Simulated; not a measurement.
zincblende-structured TiSe

Level of theory: DFT, r²SCAN, scalar-relativistic, collinear spin; plane waves to 500 eV with PAW datasets, Γ-centred 10×10×10 mesh, 0.05 eV Gaussian smearing; PAW files: the program's generated set soft_2.

```yaml
crystal:
  lattice:
    - [0.00000, 2.95256, 2.95256]
    - [2.95256, 0.00000, 2.95256]
    - [2.95256, 2.95256, 0.00000]
  atoms:
    - { symbol: Ti, position: [0.00000, 0.00000, 0.00000] }
    - { symbol: Se, position: [0.25000, 0.25000, 0.25000] }
```

The start was a prototype's sites filled with these elements. The Crystallography Open Database lists the compound in space groups Pnma, P63/mmc, so this is a trial structure.

Magnetic state: ferromagnetic, site spin moments Ti 1.50; Se -0.05 μB.

The run above is the reference. The same cell was run again with other input settings; several of them aren't fit for production, so the rows show the settings' effect and aren't properties of the material.

| keys changed | outcome | ΔE (meV/atom) | P (GPa) | gap on the mesh (eV) | cell moment (μB) | largest force component (eV/Å) | SCF iterations | rough core-seconds | new warnings |
| --- | --- | --- | --- | --- | --- | --- | --- | --- | --- |
| none (reference) | converged | 0.0 | 0.1 | metal | 2.00 | 0.000 | – | – | – |
| hamiltonian.xc: "r2scan" → "pbe" | converged | – | -1.9 | metal | 1.64 | 0.000 | 13 | 16 | – |
| kpoints.mp_grid.grid: [10, 10, 10] → [5, 5, 5]; scf.mixing.algorithm: "anderson"; scf.mixing.beta: 0.1; scf.mixing.ndim: 16 | converged | 0.4 | -0.2 | 0 (bands touch) | 2.00 | 0.000 | 19 | 11 | – |
| scf.mixing.algorithm: "anderson"; scf.mixing.beta: 0.2; scf.mixing.ndim: 4 | converged | 0.0 | 0.1 | metal | 2.00 | 0.000 | 25 | 50 | – |
| scf.occupations.width: 0.05 → null; scf.occupations.method: "gaussian" → "tetrahedron" | converged | -0.1 | 0.1 | metal | 2.00 | 0.000 | 20 | 50 | band table not solved further; tetrahedron derivatives may miss energy slope |

These changes also left energy (to 0.1 meV/atom), pressure, gap, moment and forces as in the reference: scf.eigensolver.kind: "davidson".

ΔE is the energy with the smearing extrapolated to zero. It is left out where the change alters the Hamiltonian or the spin treatment. The varied runs start from atomic densities (corrected by the program's trained start where that serves), with the default search for lower states unless a row changes it, while the reference went on from a saved state, so a magnet may end in another state whatever the setting.

Question: What happens with these changes: scf.occupations.method: "gaussian" → "fermi_dirac"; scf.occupations.width: 0.05 → 0.1; scf.algorithm: "direct_min"; accuracy: "medium"?

Answer: outcome converged, ΔE (meV/atom) -2.1, P (GPa) 0.0, gap on the mesh (eV) metal, cell moment (μB) 1.99, largest force component (eV/Å) 0.000, SCF iterations 12, rough core-seconds 70.

2 further runs (cut off, refused for memory, with changed atoms or starts, or in doubt) are left out.

Of the reference: The run wasn't fully tested for a lower electronic state. Site moments are of spin, integrated over atomic spheres. The moments were started parallel, and the real magnetic order may be another.

Hardware for the timed runs behind this: 2 threads of Arm Neoverse V2. The hosts were shared, and the program was a development build.
